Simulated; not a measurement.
A single-point calculation of HfOS (Janus 1T monolayer) with the program, at the level Hartree-Fock. Cell and atoms come from a relaxation with r2SCAN.

The input:
```yaml
crystal:
  lattice:
    - [3.4033412159, 0.0, 0.0]
    - [-1.701670608, 2.9473799507, 0.0]
    - [0.0, 0.0, 29.8531385176]
  atoms:
    - { symbol: Hf, position: [0.0, 0.0, 0.309675593] }
    - { symbol: O, position: [0.3333333333, 0.6666666667, 0.3377110105] }
    - { symbol: S, position: [0.6666666667, 0.3333333333, 0.2570409154] }
  periodic: [true, true, false]
kpoints:
  mp_grid: { grid: [6, 6, 1] }
  band_path:
    path:
      - [0.0, 0.0, 0.0]
      - [0.5, 0.0, 0.0]
      - [0.3333333333, 0.3333333333, 0.0]
      - [0.0, 0.5, 0.0]
    npoints: 1
hamiltonian:
  xc: hf
scf:
  occupations: { method: fixed }
  n_extra_bands: 4
output:
  forces: true
  stress: true
  eigenvalues: true
```

Run as `dft run input.yaml --threads 4 --pin off --max-ram 5529MiB --backend cpu --events-out ev --progress --plain --runs-dir out`. It took 2.4 min on 4 threads of Arm Neoverse V1, on a shared host, load about 0.5 per core; peak host memory 3.6 GiB.

Abridged output:
```
scf.n_extra_bands = 4 over 19 filled bands (N_el = 38.0): the run solves 23 bands
Functional definition: HF
Crystal: 3 atoms, lattice volume = 299.455 Å³
Basis set: ecut = 420 eV, 5871 PW (Γ)
Symmetry: 6 space group operations
Space group: P3m1 (ITA 156)
k-points: 7 of 36 (time reversal used)
[warm-up without exact exchange]
SCF 1 stopped early in 5 iterations: F = -17052.941766 eV  dr2 = 1.87e-4
[exact exchange on]
preconditioner: auto → none  [insulator: Δε(μ)=7.862 eV  ℏωp=8.0 eV]
SCF 2 stopped early in 8 iterations: F = -17050.031111 eV  dr2 = 3.16e-4
hybrid outer 1: dexx = +1.294e0 eV, tail = 1.88e-1 eV
SCF 3 stopped early in 4 iterations: F = -17050.012461 eV  dr2 = 5.50e-6
hybrid outer 2: dexx = +2.292e-3 eV, tail = 7.44e-4 eV, Δε = 8.01e-2 eV, ΔF = 8.38e-2 eV/Å
SCF 4 stopped early in 4 iterations: F = -17050.012290 eV  dr2 = 3.83e-7
hybrid outer 3: dexx = +3.559e-5 eV, tail = 1.31e-5 eV, Δε = 9.17e-3 eV, ΔF = 6.29e-2 eV/Å
SCF 5 converged in 7 iterations: F = -17050.012288 eV  dr2 = 1.46e-10
hybrid outer 4: dexx = +1.337e-6 eV, tail = 1.28e-6 eV, Δε = 1.47e-3 eV, ΔF = 1.49e-2 eV/Å
SCF 6 converged in 4 iterations: F = -17050.012288 eV  dr2 = 2.30e-10
hybrid outer 5: dexx = +1.302e-7 eV, tail = 5.60e-8 eV, Δε = 2.58e-4 eV, ΔF = 2.83e-3 eV/Å
SCF 7 converged in 2 iterations: F = -17050.012288 eV  dr2 = 1.30e-10
hybrid outer 6: dexx = +5.431e-10 eV, tail = 3.97e-10 eV, Δε = 3.20e-5 eV, ΔF = 9.64e-4 eV/Å
Free energy (F): -17050.012288 eV
Fermi energy:    -8.746835 eV
--- Forces (eV/Å), atoms counted from 1 ---
  atom   1  Hf      0.00000      0.00000      0.03659
  atom   2  O       0.00000      0.00000      0.19769
  atom   3  S       0.00000      0.00000    -0.23447
--- 2D stress c σ (N/m, compression-positive) ---
        4.909724       0.000000       0.000000
        0.000000       4.909724       0.000000
        0.000000       0.000000       0.000000
  P = ½ c Tr σ = 4.9097 N/m
```

The file bands.tsv (bands near the Fermi energy, numbered from 0, rounded):
```tsv
# k_distance	band_14	band_15	band_16	band_17	band_18	band_19	band_20	band_21	band_22
# fermi_ev = -8.746835
# [0, 0, 0] at k_distance = 0.000000
# [0.5, 0, 0] at k_distance = 1.065893
# [0.3333333333, 0.3333333333, 0] at k_distance = 1.681287
# [0, 0.5, 0] at k_distance = 2.296681
# levels_relative_to = fermi_ev
0.000	-8.007	-7.708	-2.845	0.000	0.000	7.706	8.468	9.657	10.281
1.066	-7.202	-6.583	-4.591	-2.423	-1.617	9.471	11.522	12.033	12.143
1.681	-7.678	-6.855	-3.939	-3.452	-2.692	10.688	10.993	12.971	13.454
2.297	-7.202	-6.583	-4.591	-2.423	-1.617	9.471	11.522	12.033	12.143
```
In order the rows are Γ, M, K, M.

The Hartree-Fock gap is direct at Γ: 7.71 eV. The gap is the least over the mesh and the extra points. With the atoms held, the mean in-plane stress is +4.9 N/m (compression positive). (The program warns that its thresholds are loose for a hybrid's stress.) The largest force is 0.23 eV/Å.

Note: simulated data, non-magnetic, for a generated structure that need not be the stable one.

Spin-orbit coupling is left out, which matters wherever the heavy atoms make up the band edges.

The meshes of the hybrids are coarse, so their gaps aren't converged to the digits shown.
